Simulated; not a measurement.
Structure: FeI2 (2H monolayer), at its r2SCAN minimum. The sheet's in-plane cell has a = 3.719 Å, b = 3.719 Å (γ = 120.0°), and its outermost atoms lie 3.25 Å apart along the normal. Fe is surrounded by 6 I at 2.69 Å; I is surrounded by 3 Fe at 2.69 Å and 1 I at 3.25 Å.

```
Fe I
1.0
     3.71874    0.00000    0.00000
    -1.85937    3.22052    0.00000
     0.00000    0.00000   30.79303
Fe I
1 2
Direct
  0.33333 0.66667 0.29227
  0.66667 0.33333 0.34508
  0.66667 0.33333 0.23947
```
Two periodic directions, a and b.

The questions ask for values computed with an electronic-structure code on this geometry. All values are calculated for a non-magnetic cell, which may be hypothetical.

(1) What gap does PBE give, and where are the band edges?

(2) What does LDA give for the gap (12×12×1 mesh)?

(3) Estimate the gap with r2SCAN on 12×12×1.

(4) Estimate the gap with HSE06 on 6×6×1.

(5) Estimate the gap with HSE06+SOC on 6×6×1.

Answers

(1) PBE gives no gap: the lowest nominally empty band dips 0.36 eV below the top of the last filled one (its bottom at K–Γ (0.50 of the way from K), the top at Γ–M (0.20 of the way from Γ)), so the cell is a metal or semimetal at this level.

(2) LDA gives no gap: the lowest nominally empty band dips 0.33 eV below the top of the last filled one (its bottom at K–Γ (0.50 of the way from K), the top at Γ–M (0.20 of the way from Γ)), so the cell is a metal or semimetal at this level.

(3) r2SCAN gives no gap: the lowest nominally empty band dips 0.31 eV below the top of the last filled one (its bottom at K–Γ (0.50 of the way from K), the top at Γ–M (0.17 of the way from Γ)), so the cell is a metal or semimetal at this level.

(4) The HSE06 gap is indirect, 1.01 eV (Γ to Γ–M (0.33 of the way from Γ)), below the direct gap of 1.22 eV at Γ.

(5) With HSE06+SOC the gap is 0.97 eV and direct, at Γ. Spin-orbit coupling itself accounts for -0.04 eV.

Only the levels marked +SOC include spin-orbit coupling.

Where an edge lies off the special points, it is a point of the mesh or the k point where a search put PBE's edge or least direct gap, reused for the other functionals, whose own edges may lie a little apart.

The meshes of the hybrids are coarse, so their gaps aren't converged to the digits shown.

Time and hardware: 7 timed runs behind this (inputs of 3 atoms) took 9.6 s to 6.1 min of wall time each (median 35 s), on 2 threads of AMD EPYC 7R13 (Zen 3), plus one NVIDIA H100 GPU for 4 of the runs. Of these: LDA single point, 9.6 s on 2 threads; PBE band structure, 15 s on 2 threads; r2SCAN single point, 23 s on 2 threads; r2SCAN relaxation, 35 s on one NVIDIA H100 GPU, with 2 threads; PBE relaxation, 68 s on one NVIDIA H100 GPU, with 2 threads; HSE06 single point, 2 min on one NVIDIA H100 GPU, with 2 threads. This isn't a like-for-like benchmark. The hosts were shared, so the times are rough. The program was a development build.
